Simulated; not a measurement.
# CeTe2: the cost of one run

Computed with an electronic-structure code (DFT PBE, scalar-relativistic, plane waves, PAW, unless a step's input says otherwise).

3 further runs of the same task are left out: 1 that didn't finish, 2 set aside as unsound or not needed.

**1. The starting structure**

Symmetry: P4/nmm, No. 129, tetragonal system. The conventional cell has a = 4.728 Å, b = 4.728 Å, c = 8.335 Å, α = 90.00°, β = 90.00°, γ = 90.00°. Ce (site symmetry 4mm) has 9 Te at 2.92 to 3.70 Å as nearest neighbours. Te (site symmetry 4mm) is surrounded by 5 Ce at 3.55 to 3.70 Å. Around Te (site symmetry -4m2) lie 4 Ce at 2.92 Å and 4 Te at 3.34 Å.

Coordinates:

```cif
data_structure
_symmetry_space_group_name_H-M 'P4/nmm:1'
_symmetry_Int_Tables_number 129
_cell_length_a 4.7279
_cell_length_b 4.7279
_cell_length_c 8.3354
_cell_angle_alpha 90.000
_cell_angle_beta 90.000
_cell_angle_gamma 90.000
_cell_volume 186.33
loop_
_atom_site_label
_atom_site_type_symbol
_atom_site_symmetry_multiplicity
_atom_site_Wyckoff_symbol
_atom_site_fract_x
_atom_site_fract_y
_atom_site_fract_z
_atom_site_occupancy
Ce1 Ce 2 c 0.50000 0.00000 0.20580 1
Te1 Te 2 c 0.50000 0.00000 0.64970 1
Te2 Te 2 a 0.00000 0.00000 0.00000 1
```

(A quick probe on a coarse mesh, which set the mesh and smearing, is not shown.)

**3. A loose first relaxation**

Contents of input.yaml:

```yaml
crystal:
  lattice:
    - [4.7279371651, 0.0, 0.0]
    - [0.0, 4.7279371651, 0.0]
    - [0.0, 0.0, 8.3354337465]
  atoms:
    - { symbol: Ce, position: [0.5, 0.0, 0.2058] }
    - { symbol: Ce, position: [0.0, 0.5, 0.7942] }
    - { symbol: Te, position: [0.5, 0.0, 0.6497] }
    - { symbol: Te, position: [0.0, 0.5, 0.3503] }
    - { symbol: Te, position: [0.0, 0.0, 0.0] }
    - { symbol: Te, position: [0.5, 0.5, 0.0] }
basis:
  ecutwfc: 420
kpoints:
  mp_grid: { grid: [4, 4, 4] }
hamiltonian:
  xc: pbe
scf:
  occupations: { method: gaussian, width: 0.1 }
output:
  forces: true
  stress: true
  eigenvalues: true
relax:
  adjacent_minimum: "off"
  f_tol: 0.05
  max_steps: 80
  cell: { stress_tol: 0.5 }
```

Launch:

```
$ dft run input.yaml --threads 4 --pin off --max-ram 10240MiB --backend cpu --events-out ev --progress --plain --runs-dir out
```

Q: Estimate wall time and peak memory on 4 threads of Arm Neoverse V1, shared host.

About 36 s, with a peak of 0.69 GiB.
